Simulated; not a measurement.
Theory: DFT PBE, scalar-relativistic, plane waves, PAW. Settings: cutoff 420 eV, Γ-centred meshes spaced at most about 0.3 Å⁻¹, and about 0.25 Å⁻¹ or finer for metals (2π included), Gaussian smearing. No spin polarisation in the final relaxations.

Temperature and zero-point effects are left out.

Two forms of Zr2S were relaxed alike.

A.

```
CELL_PARAMETERS angstrom
3.55996 0.00000 0.00000
0.00000 3.55996 0.00000
0.00000 0.00000 4.99462
ATOMIC_POSITIONS crystal
Zr 0.50000 0.50000 0.50000
Zr 0.00000 0.00000 0.00000
S 0.50000 0.50000 0.00000
```

B.

```
CELL_PARAMETERS angstrom
0.00000 3.09878 3.09878
3.09878 0.00000 3.09878
3.09878 3.09878 0.00000
ATOMIC_POSITIONS crystal
Zr 0.25000 0.25000 0.25000
Zr 0.75000 0.75000 0.75000
S 0.00000 0.00000 0.00000
```

Problem. Which form is favoured at zero pressure, and by what margin per atom?

Solution. A is lower, by 241 meV/atom. A has space group P4/mmm (No. 123), 21.1 Å³/atom and no gap on its mesh; B has the anti-fluorite type, space group Fm-3m (No. 225), 19.8 Å³/atom and no gap. Counting S atoms around Zr (those within 1.25 times the shortest such distance or 1.15 times the sum of covalent radii, 1.27 where that leaves under three; a slash parts the counts of unlike sites), A has Zr 2/4 and B has Zr 4. The lower one is the more open, so pressure narrows the difference. Both come from invented guesses. A third cell relaxed alike, in P-3m1, lies 192 meV/atom below the lower of the two.

Cells relaxed within their symmetry can be saddle points.

Run times: 3 of the runs behind this (PBE cell relaxation; inputs of 3 atoms) took 14 s to 1.9 min of wall time each, on one thread of Arm Neoverse V2. Launch command: `dft run input.yaml --threads 1 --pin off --max-ram 2560MiB --backend cpu --events-out ev --progress --plain --runs-dir out`. The hosts were shared with other jobs. The program was a development build.
